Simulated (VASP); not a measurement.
A run of VASP 6.6.1 is set up as follows.

Contents of INCAR:

```
SYSTEM = MgF2
  PREC = Accurate
  ENCUT = 600
  EDIFF = 1E-6
  ISMEAR = 0
  SIGMA = 0.02
  LREAL = .FALSE.
  LASPH = .TRUE.
  NELM = 80
  ALGO = Normal
  ISIF = 3
  LWAVE = .FALSE.
  LCHARG = .FALSE.
  GGA = PE
  IBRION = 2
  NSW = 100
  EDIFFG = -0.01
```

The input KPOINTS:

```
Automatic mesh
0
G
  12 12 8
  0 0 0
```

File POSCAR:

```
MgF2
1.0
    3.3397333070      0.0000000000      0.0000000000
   -1.6698666535      2.8922938858      0.0000000000
    0.0000000000      0.0000000000      3.4294058655
Mg F
1 2
Direct
    0.6666666667      0.3333333333      0.5000000000
    0.0000000000      0.0000000000      0.5000000000
    0.3333333333      0.6666666667      0.0000000000
```

Potentials or basis: VASP PAW PBE potentials, release 64 (Mg, F).

The run is started by

```bash
$ cat potpaw_PBE.64/Mg/POTCAR potpaw_PBE.64/F/POTCAR > POTCAR
$ mpirun -np 1 vasp_std > vasp.out
```

Estimate the relaxed cell.

a = 3.330 Å, b = 3.330 Å, c = 3.421 Å, α = 90.00°, β = 90.00°, γ = 120.00°.

What does it give for the space group after relaxing (to 0.05 Å)?

P-6m2 (No. 187).

What does it give for the relaxed volume?

10.95 Å³/atom.

Predict the band gap on the k mesh.

4.92 eV, indirect (least direct gap 4.94 eV).

Final structure:
```xyz
3
Lattice="3.3300 0.0000 0.0000 -1.6650 2.8839 0.0000 0.0000 0.0000 3.4213" Properties=species:S:1:pos:R:3 pbc="T T T"
Mg    1.6650    0.9613    1.7107
F    -1.6650    2.8839    1.7107
F     0.0000    1.9226    0.0000
```

A k mesh can miss the band edges.

The PBE cell relaxation behind this (3 atoms in its input) took 66 s (wall time) on one MPI rank of Intel Xeon Platinum 8375C (Ice Lake). The host was shared, so the time is rough.
